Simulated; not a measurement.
AlCl:

```xyz
2
Lattice="0.0000 2.8486 2.8486 2.8486 0.0000 2.8486 2.8486 2.8486 0.0000" Properties=species:S:1:pos:R:3 pbc="T T T"
Al    2.8486    2.8486    2.8486
Cl    0.0000    0.0000    0.0000
```

The cell was built by a generator and needn't be a form met in nature.

| Item | Value |
| --- | --- |
| Program | unnamed code |
| Task | relaxation of cell and atoms |
| Functional | RPBE |
| Potentials or basis | built-in PAW |
| Cutoff | 420 eV (not typed: the program's choice for these potentials) |
| k mesh | 8 × 8 × 8 |
| Occupations | fermi-dirac, width 0.05 eV |
| Spin | no spin polarisation |

At the start: volume 23.12 Å³/atom.

Question: How do energy, volume and symmetry change on relaxing?

Answer: It ends after 6 steps and the volume is 30.25 Å³/atom (+30.9 %); space group Fm-3m (No. 225, to 0.05 Å).

The path:
```tsv
step	energy change (eV)	largest force (eV/Å)	volume (Å³)
1	0.0000	0.0000	46.23
2	-0.2110	0.0000	53.33
3	-0.2631	0.0000	58.74
4	-0.2659	0.0000	60.21
5	-0.2659	0.0000	60.50
6	-0.2679	0.0000	60.50
```

Final structure:
```yaml
crystal:
  lattice:
    - [0.00000, 3.11577, 3.11577]
    - [3.11577, 0.00000, 3.11577]
    - [3.11577, 3.11577, 0.00000]
  atoms:
    - { symbol: Al, position: [0.50000, 0.50000, 0.50000] }
    - { symbol: Cl, position: [0.00000, 0.00000, 0.00000] }
```

Caveat: the volume moved by over 15 %; the plane-wave basis is chosen anew once the cell has moved, so the energies of steps on either side of that aren't comparable; the PAW data sets come from PBE, with cores solved anew for the run's functional, which leaves a small shift of forces and pressure.

Cost: the RPBE cell relaxation behind this (2 atoms in its input) took 4.2 s of wall time on 2 threads of Arm Neoverse V1, with a peak memory of 0.31 GiB. Launch command: `dft run input.yaml --threads 2 --pin off --max-ram 5632MiB --backend cpu --events-out ev --progress --plain --runs-dir out`. The host was shared, so the time is rough. The program was a development build.
